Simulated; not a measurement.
## Trial structures of Si₃S₂: starts and ends

These are results of DFT PBE, scalar-relativistic, plane waves, PAW, not measurements. Settings: cutoff 420 eV, Γ-centred meshes spaced at most about 0.3 Å⁻¹, and about 0.25 Å⁻¹ or finer for metals (2π included), Gaussian smearing. No spin polarisation in the final relaxations.

Each guess was relaxed in cell and atoms at zero pressure, within the symmetry of its start. Temperature and zero-point effects are left out. Coordination counts S atoms around Si (those within 1.25 times the shortest such distance or 1.15 times the sum of covalent radii; a plus sign parts nearer from farther groups; the shortest distance is added where it is long for a bond; a slash parts the counts of unlike sites).

| guess | made from | start group | V start (Å³/atom) | end group | V end (Å³/atom) | coordination at the end | gap on mesh (eV) | E over the lowest end (meV/atom) |
| --- | --- | --- | --- | --- | --- | --- | --- | --- |
| 1 | random cell | Im-3m | 19.7 | Im-3m | 35.4 | Si 2 | 0 | 923 |
| 2 | Tl2F3 type | Pm-3m | 18.6 | Pm-3m | 21.1 | Si 2 | 0 | 991 |
| 3 | Mg3As2 type | P-3m1 | 19.9 | P-3m1 | 20.9 | Si 3+1 from 3.8 Å/6 | 0 | 20 |
| 4 | random cell | I4/mmm | 22.1 | ? | ? | ? | ? | ? |
| 5 | Bi2Se3 type | R-3m | 17.9 | R-3m | 18.9 | Si 3 from 3.4 Å/6 | 0 | 0 |
| 6 | Fe3Ge2 type | P-6m2 | 17.5 | P-6m2 | 17.6 | Si 5/6 from 2.9 Å | 0 | 434 |
| 7 | random cell | I4/mmm | 22.2 | I4/mmm | 17.2 | Si 4/8 from 3.0 Å | 0 | 270 |

Guess 4 as it starts:

```cif
data_structure
_symmetry_space_group_name_H-M 'I4/mmm'
_symmetry_Int_Tables_number 139
_cell_length_a 5.0452
_cell_length_b 5.0452
_cell_length_c 8.6859
_cell_angle_alpha 90.000
_cell_angle_beta 90.000
_cell_angle_gamma 90.000
_cell_volume 221.09
loop_
_atom_site_label
_atom_site_type_symbol
_atom_site_symmetry_multiplicity
_atom_site_Wyckoff_symbol
_atom_site_fract_x
_atom_site_fract_y
_atom_site_fract_z
_atom_site_occupancy
Si1 Si 4 e 0.00000 0.00000 0.24614 1
Si2 Si 2 a 0.00000 0.00000 0.00000 1
S1 S 4 c 0.00000 0.50000 0.00000 1
```

Q: Predict the end of this guess and its energy over the lowest end.

A: It ends in space group I4/mmm (No. 139), with a = 4.888 Å, c = 7.399 Å, 17.7 Å³/atom and no gap. It lies 281 meV/atom over the lowest end, above guess 7 and below guess 6. Counting S atoms around Si, this end has Si 4/4 from 2.7 Å and the lowest (guess 5) has Si 3 from 3.4 Å/6. This end holds Si–Si chains (shortest 2.32 Å); the lowest (guess 5) holds Si–Si nets (shortest 2.28 Å).

```yaml
crystal:
  lattice:
    - [-2.44378, 2.44378, 3.69931]
    - [2.44378, -2.44378, 3.69931]
    - [2.44378, 2.44378, -3.69931]
  atoms:
    - { symbol: Si, position: [0.34335, 0.34335, 0.00000] }
    - { symbol: Si, position: [0.65665, 0.65665, 0.00000] }
    - { symbol: Si, position: [0.00000, 0.00000, 0.00000] }
    - { symbol: S, position: [0.50000, 0.00000, 0.50000] }
    - { symbol: S, position: [0.00000, 0.50000, 0.50000] }
```

The zero of energy is the elements' standard structures at the same level; no fitted shifts are applied.

Q: Is the lowest end bound against the elements?

A: No: its formation energy is +0.06 eV/atom. A positive value: parting into the elements would lower its energy.

For metals, differences of a few meV/atom aren't resolved. No dispersion correction is applied, so the spacing and binding between layers, chains or molecules are poorly described (R-3m, P-3m1), and this can change margins and order among such cells. A magnetic state wasn't ruled out in cells without spin, among them Im-3m, Pm-3m. The reference form of S is held partly by dispersion forces, which this level lacks. Cells relaxed within their symmetry can be saddle points. A lower structure may well exist outside this small set. Some candidate types were left out of the draw beforehand, so a known form may be missing.

Time and hardware: 7 of the runs behind this (PBE cell relaxation; inputs of 5 to 10 atoms) took 21 s to 5.3 min of wall time each (median 2.3 min), on one thread of AMD EPYC (Zen 3). Launch command: `dft run input.yaml --threads 1 --pin off --max-ram 2560MiB --backend cpu --events-out ev --progress --plain --runs-dir out`. The hosts were shared with other jobs. The program was a development build.
